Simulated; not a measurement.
## A sheet of CCl under strain

A free-standing layer, 4 atoms in a cell of 2.895 × 2.895 Å at 120° (chair type), 4.01 Å between its outer nuclei, built from a prototype, its stability not tested in these runs. The program: PBE+D3(BJ), PAW, 420 eV, 12×12×1 mesh. It is strained by x per cent equally along both axes, atoms relaxed; y is the tensile stress along x per length. The small cell can't ripple, as a free sheet would under compression.

| x (%) | y (N/m) |
| --- | --- |
| -4.0 | -11.82 |
| -2.0 | -5.18 |
| 0.0 | -0.01 |
| 2.0 | ? |
| 4.0 | 6.32 |
| 7.0 | 8.58 |

Problem. Fit y = c1 x + c2 x² to the other rows, give the stiffness, and predict the missing row.

Solution. Least squares on the rows shown. y = 2.299 x − 0.1565 x². The stiffness C11 + C12 is 100 c1 = 230 N/m. With a term in x³ added, the coefficient of x becomes 2.198, 4 % less, which shows how far this figure hangs on the form. At x = 2.0 the fit asked for gives 3.97 N/m. The run gave 3.83 N/m, so the fit is 0.14 N/m too high, within the rms miss on the fitted rows (0.19 N/m).

Wall time of the runs with 4 atoms in the input, where recorded: PBE+D3(BJ) cell relaxation, 7.5 s; PBE+D3(BJ) relaxation (5 runs), 13 to 21 s each. They ran on one thread (processor not recorded). The times give a sense of scale, and aren't a controlled comparison. The program was a development build.
